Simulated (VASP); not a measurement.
# MgSe (zincblende), GW calculation on PBE orbitals: the unnamed code's output and VASP's

```
Mg Se
1.0
     0.00000    2.97354    2.97354
     2.97354    0.00000    2.97354
     2.97354    2.97354    0.00000
Mg Se
1 1
Direct
  0.00000 0.00000 0.00000
  0.25000 0.25000 0.25000
```

The unnamed code printed

```
SCF 1 converged in 7 iterations: F = -7395.366567 eV  dr2 = 1.46e-10
  greatest PAW one-centre occupation: 1.000 electrons in one spin orbital (limit 2), on the Mg atom at site 0 (counted from 0), in its partial waves of l = 0
NSCF: frozen V_eff on 8 k-points
G₀W₀ screening: q 1/8
G₀W₀ screening: q 2/8 (q-point 5)
G₀W₀ screening: q 3/8 (q-point 6)
G₀W₀ screening: q 4/8 (q-point 2)
G₀W₀ screening: q 5/8 (q-point 4)
G₀W₀ screening: q 6/8 (q-point 8)
G₀W₀ screening: q 7/8 (q-point 3)
G₀W₀ screening: q 8/8 (q-point 7)
G₀W₀ self-energy: k 1/6
G₀W₀ self-energy: k 2/6
G₀W₀ self-energy: k 3/6
G₀W₀ self-energy: k 4/6
G₀W₀ self-energy: k 5/6
G₀W₀ self-energy: k 6/6
NSCF: frozen V_eff on 1 k-points
SCF converged after 7 iterations
Free energy (F): -7395.366567 eV
Harris-Foulkes:  -7395.366567 eV  (|F-HF|=8.82e-11)
Internal energy: -7395.366567 eV  (E = F + TS)
E sigma→0 (E₀):  -7395.366567 eV
Fermi energy:    4.178251 eV
--- Per-component energies (eV) ---
  E_band       = -772.622573
  E_kinetic    = 195.916118
  E_local      = -4409.471559  (includes V_loc(G=0)·N_el)
  E_nonlocal   = -501.295063
  E_hartree    = 1943.515751
  E_xc         = -134.136900
  E_vxc        = -136.798916  (∫ρ·V_xc dr)
  E_paw        = -2203.186009  (= ΣΔE_a)
  E_vpaw       = 191.996526  (= ΣTr[D̂ρ^β])
  E_aug_tail   = -0.000583  (compensation charges beyond the density's cutoff)
  E_ewald      = -2286.708323
  E_smearing   = -0.000000  (= −TS)
  E_closure    = -0.000000  (closes the sum)
  Σ components = -7395.366567   (vs F -7395.366567, Δ=0.00e0)
--- Band table (eV; the first three rows and the last of 8) ---
  k-point 0: bands = ["-70.2130", "-41.3171", "-41.3171", "-41.3171", "-41.3127", "-41.3127", "-36.9669", "-36.9669", "-36.9669", "-7.4235", "4.1783", "4.1783", "4.1783", "6.8194", "11.3001", "11.3001", "11.3001"]
  k-point 1: bands = ["-70.2130", "-41.3170", "-41.3170", "-41.3169", "-41.3127", "-41.3127", "-36.9678", "-36.9671", "-36.9671", "-7.1624", "2.2108", "3.9838", "3.9838", "8.3561", "11.3439", "11.5581", "11.5581"]
  k-point 2: bands = ["-70.2130", "-41.3170", "-41.3170", "-41.3168", "-41.3127", "-41.3127", "-36.9687", "-36.9673", "-36.9673", "-6.8635", "0.9793", "3.8142", "3.8142", "8.4047", "11.1147", "11.1147", "12.3560"]
  k-point 7: bands = ["-70.2130", "-41.3169", "-41.3168", "-41.3167", "-41.3128", "-41.3127", "-36.9685", "-36.9679", "-36.9677", "-6.6747", "1.7042", "2.3081", "2.7886", "9.3806", "11.3112", "11.7171", "11.8891"]
--- G₀W₀: contour deformation, 6 samples at zero and on the imaginary axis and 2 off it, 64 q-points, 156 empty bands' worth ---
  eigenvalues of the whole cell's RPA ε∞ on this k-mesh (on a slab, of 1 + 4πα/V) = 4.9589, 4.9589, 4.9589; static W/v taken at q = 0 is 0.201659
  bands read: the sum over 169 bands ends inside a degenerate multiplet in 3 slots, whose members it reads at an even weight; the widest, k=0: bands 168 to 170 (counted from 1) at 2/3 each
  gw.qp_kpoints: band_edges: 6 of 8 stored k-points solved, in 1 pass; an edge of the gap read off the rows below is read off those points alone
    valence top: of the k-points left out ik 4 came nearest to being solved in a further pass, in band 13 (counted from 1, as in the quasiparticle table): it holds the edge there only if its correction is more favourable than any solved in that band by at least 0.769 eV; those differ by 0.097 eV
    conduction bottom: of the k-points left out ik 4 came nearest to being solved in a further pass, in band 14 (counted from 1, as in the quasiparticle table): it holds the edge there only if its correction is more favourable than any solved in that band by at least 1.809 eV; those differ by 0.272 eV
    ik  band        ε_KS         Σx   Σc(E_QP)       V_xc       Z   E_QP_lin       E_QP  E_QP is
     0    12      4.1783   -17.4886     1.8519   -14.5554  0.7695     3.0766     3.0969  root
     0    13      4.1783   -17.4886     1.8519   -14.5554  0.7695     3.0766     3.0969  root
     0    14      6.8194    -6.6506    -3.5027   -10.4932  0.8056     7.1608     7.1594  root
     0    15     11.3001    -5.2693    -4.1398    -9.9039  0.7837    11.7994    11.7949  root
     1    12      3.9838   -17.3844     1.9050   -14.3818  0.7679     2.8648     2.8863  root
     1    13      3.9838   -17.3844     1.9050   -14.3818  0.7679     2.8648     2.8863  root
     1    14      8.3561    -6.6883    -3.6905   -10.7750  0.7986     8.7545     8.7523  root
     1    15     11.3439    -6.1088    -4.2003   -10.7386  0.7743    11.7771    11.7734  root
     2    12      3.8142   -17.3426     1.9672   -14.2610  0.7662     2.6770     2.6998  root
     2    13      3.8142   -17.3426     1.9672   -14.2610  0.7662     2.6770     2.6998  root
     2    14      8.4047    -5.8881    -3.7069   -10.0040  0.8019     8.8161     8.8138  root
     2    15     11.1147    -4.5131    -4.0466    -8.9692  0.7869    11.5272    11.5242  root
     3    12      3.5633   -17.0137     2.0176   -13.8615  0.7645     2.4044     2.4288  root
     3    13      3.5633   -17.0137     2.0176   -13.8615  0.7645     2.4044     2.4288  root
     3    14      8.7816    -5.9209    -3.6578    -9.8711  0.7963     9.0752     9.0740  root
     3    15      9.8295    -5.6003    -3.9161    -9.9832  0.7942    10.2997    10.2963  root
     5    12      2.7049   -16.2637     2.2349   -12.8451  0.7563     1.4903     1.5213  root
     5    13      3.7926   -17.2782     1.9565   -14.2089  0.7663     2.6571     2.6798  root
     5    14      9.7079    -5.4912    -3.9390    -9.8642  0.7936    10.1449    10.1419  root
     5    15     10.5378    -5.6668    -4.0306   -10.0047  0.7798    10.8469    10.8451  root
     6    12      3.0755   -16.8215     2.1935   -13.4494  0.7593     1.8683     1.8969  root
     6    13      3.0755   -16.8215     2.1935   -13.4494  0.7593     1.8683     1.8969  root
     6    14      7.6149    -4.0206    -3.4158    -7.5989  0.8071     7.7777     7.7774  root
...
```

The two codes use different PAW datasets and cutoffs. VASP's cell holds 16 valence electrons and the unnamed code's 26. Both sum 156 empty bands with a screening cutoff of 120 eV, short of the basis and mesh limit, and the G₀W₀ gap is that of the linearised levels of the first step.

What does VASP give for the same cell and level of theory?

PBE gap on the mesh 2.63 eV; G₀W₀ gap on the mesh 4.22 eV.

From OUTCAR

```
k-points           NKPTS =      8   k-points in BZ     NKDIM =     64   number of bands    NBANDS=    164

   NELECT =      16.0000    total number of electrons

   dimension x,y,z NGX =    28 NGY =   28 NGZ =   28
   dimension x,y,z NGXF=    56 NGYF=   56 NGZF=   56

  energy-cutoff  :      400.00
  volume of cell :       52.58
      direct lattice vectors                 reciprocal lattice vectors
     0.000000000  2.973541485  2.973541485    -0.168149663  0.168149663  0.168149663
     2.973541485  0.000000000  2.973541485     0.168149663 -0.168149663  0.168149663
     2.973541485  2.973541485  0.000000000     0.168149663  0.168149663 -0.168149663

 k-points in reciprocal lattice and weights: KPOINTS created by Atomic Simulation Env
   0.00000000  0.00000000  0.00000000       0.016
   0.25000000  0.00000000  0.00000000       0.125
   0.50000000  0.00000000  0.00000000       0.062
   0.25000000  0.25000000  0.00000000       0.094
   0.50000000  0.25000000  0.00000000       0.375
  -0.25000000  0.25000000  0.00000000       0.188
   0.50000000  0.50000000  0.00000000       0.047
  -0.25000000  0.50000000  0.25000000       0.094

 QP shifts <psi_nk| G(iteration)W_0 |psi_nk>: iteration 1
 for sc-GW calculations column KS-energies equals QP-energies in previous step
 and V_xc(KS)=  KS-energies - (<T + V_ion + V_H > + <T+V_H+V_ion>^1  + <V_x>^1)

 k-point   1 :       0.0000    0.0000    0.0000
  band No.  KS-energies  QP-energies   sigma(KS)   V_xc(KS)     V^pw_x(r,r')   Z            occupation Imag(sigma)

      1     -73.5105     -84.0580     -48.3128     -33.6992     -56.2413       0.7218       2.0000       0.7309
      2     -40.3654     -46.5194     -41.4661     -33.1121     -48.3736       0.7367       2.0000       0.4730
      3     -40.3654     -46.5194     -41.4661     -33.1121     -48.3736       0.7367       2.0000       0.4730
      4     -40.3654     -46.5194     -41.4661     -33.1121     -48.3736       0.7367       2.0000       0.4730
      5     -10.7045     -11.8247     -13.9593     -12.3793     -19.8323       0.7090       2.0000       1.7058
      6       0.8929      -0.2391     -13.3960     -11.9324     -14.8579       0.7734       2.0000       0.2424
      7       0.8929      -0.2391     -13.3960     -11.9324     -14.8579       0.7734       2.0000       0.2424
      8       0.8929      -0.2391     -13.3960     -11.9324     -14.8579       0.7734       2.0000       0.2424
      9       3.5255       3.9795      -8.0596      -8.6230      -4.7856       0.8056       0.0000      -0.2304
     10       8.0067       8.6068      -8.3623      -9.1227      -4.4640       0.7892       0.0000      -0.3239
     11       8.0067       8.6068      -8.3623      -9.1227      -4.4640       0.7892       0.0000      -0.3239
     12       8.0067       8.6068      -8.3623      -9.1227      -4.4640       0.7892       0.0000      -0.3239
     13      11.1670      11.7830      -7.8422      -8.6274      -3.5454       0.7846       0.0000      -0.4358
     14      11.1670      11.7830      -7.8422      -8.6274      -3.5454       0.7846       0.0000      -0.4358
     15      12.5748      12.9694      -7.4462      -7.9474      -2.7348       0.7873       0.0000      -0.6067
     16      13.4172      13.7167      -6.4925      -6.8664      -1.7912       0.8013       0.0000      -0.7869

 ...
```
